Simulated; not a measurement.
A trial cell of PdPt3Se8, before relaxation:

```
Pd Pt Se
1.0
     3.51699    0.00000    0.00000
     0.00000    6.82362    0.00000
    -0.02898    0.00000   12.05073
Pd Pt Se
1 3 8
Cartesian
  1.7585 0.0000 0.0000
  1.7585 3.4118 0.0000
  0.0000 5.1177 0.0000
  0.0000 1.7059 0.0000
  1.3397 4.7447 0.4469
  1.3397 1.3329 0.4469
  3.0982 3.7848 0.4469
  3.0982 0.3730 0.4469
  2.1483 5.4907 11.6038
  2.1483 2.0789 11.6038
  0.3898 6.4506 11.6038
  0.3898 3.0388 11.6038
```

All numbers below come from DFT PBE, scalar-relativistic, plane waves, PAW. Cutoff 420 eV, Gaussian smearing, Γ-centred meshes. Cell and atoms relax first on a coarse mesh and then on a converged one. In between, the cell is made exact in the group found at 0.06 Å. The steps can't lower the symmetry of their start. No spin polarisation in the relaxation; trial moments died out in a coarse test.

A guess keeps its type if space group and coordination stay and the shape of the cell changes little (axis ratios within about 15 %, angles within 6°); the volume may change.

Problem. Does this structure survive the relaxation?

Solution. It doesn't keep its type. The symmetry stays P-1 (No. 2). The volume per atom grows by 75.3 %, from 24.1 to 42.3 Å³. The shortest distance goes from 1.43 Å (Se–Se) to 2.44 Å (Pd–Se). Counting neighbours within 15 % of an atom's shortest distance, the start has Pd 4, Pt 4, Se 3 and the end Pd 4, Pt 4/5, Se 2/3. In detail, at the end Pd has 2 Se at 2.44 Å, 2 Pt at 2.77 Å and 2 Se at 3.14 Å; Pt on a site of symmetry -1 has 4 Se at 2.49–2.53 Å; Se on its first site is surrounded by 1 Se at 2.45 Å and 2 Pt at 2.47–2.53 Å; 4 more sites not described.

```xyz
12
Lattice="5.1677 0.0000 0.0000 2.0995 8.5942 0.0000 0.1279 0.3933 11.4183" Properties=species:S:1:pos:R:3 pbc="T T T"
Pd    2.5838    0.0000    0.0000
Pt    3.6336    4.2971    0.0000
Pt    0.8238    2.4102   11.2945
Pt    6.5713    6.5774    0.1238
Se    4.2174    2.4806    1.6544
Se    4.7256    5.8849    1.5828
Se    1.3564    3.2525    1.9223
Se    3.0539    7.7111    1.5936
Se    2.6695    3.1027    9.8355
Se    3.1777    6.5069    9.7640
Se    4.3412    1.2764    9.8247
Se    6.0387    5.7351    9.4960
```

The last run used an 8×6×4 mesh (in the run's order of axes) for its 12-atom cell and Gaussian smearing of 0.01 eV. No dispersion correction is applied, so the spacing and binding between layers, chains or molecules are poorly described. These runs have no spin–orbit coupling, which can matter for Pt. A structure relaxed within its symmetry needn't be a true minimum.

In counts of neighbours, a slash parts the counts of unlike sites.

Wall times with 12 atoms in the input, where recorded: PBE single point (2 runs), 2.2 to 3.6 min each; PBE cell relaxation (2 runs), 36 to 93 min each. They ran on 4 threads of Intel Xeon at 2.5 GHz (Skylake/Cascade Lake). Launch command: `dft run input.yaml --threads 4 --pin off --max-ram 8192MiB --backend cpu --events-out ev --progress --plain --runs-dir out`. The times give a sense of scale, and aren't a controlled comparison. The hosts were shared, so the times are rough. The program was a development build.
